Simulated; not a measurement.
FeF3:

```
Fe F
1.0
     3.97616    0.00000    0.00000
     0.00000    3.97616    0.00000
     0.00000    0.00000    3.97616
Fe F
1 3
Cartesian
  0.0000 0.0000 0.0000
  1.9881 0.0000 0.0000
  0.0000 0.0000 1.9881
  0.0000 1.9881 0.0000
```

The cell comes from a database or a generator and needn't be the stable form of this composition.

Program: an electronic-structure code. Alike in all runs: task single point; potentials or basis built-in PAW; cell as given; k mesh 5 × 5 × 5; smearing gaussian 0.05 eV.

Q: Order these runs on this cell by their band gap on the k mesh, lowest first.
A. level r2SCAN+U; spin non-collinear, random start; U Fe d U = 6 eV; cutoff (eV) 500
B. level PBEsol+U; spin collinear, random start; U Fe d U = 7 eV; cutoff (eV) 420
C. level r2SCAN+U; spin non-collinear, random start; U Fe d U = 2 eV; cutoff (eV) 500

A: C (2.65 eV), B (3.25 eV), A (4.18 eV).

Caveats: the magnetic or orbital state may not be the lowest; odd divisions of the mesh miss points on the zone boundary, where band edges often lie, so the gap on the mesh can be too wide; a cell with one magnetic atom can't hold antiferromagnetic order, which such compounds often take.

A k mesh can miss the band edges.

Not every run made on this cell is shown here.

Wall-clock times with 4 atoms in the input: r2SCAN+U single point (2 runs), 58 to 59 s each; PBEsol+U single point, 1.7 min. They ran on 2 threads of Arm Neoverse V1 or Intel Xeon at 2.7 GHz. This isn't a like-for-like benchmark. The hosts were shared, and the program was a development build.
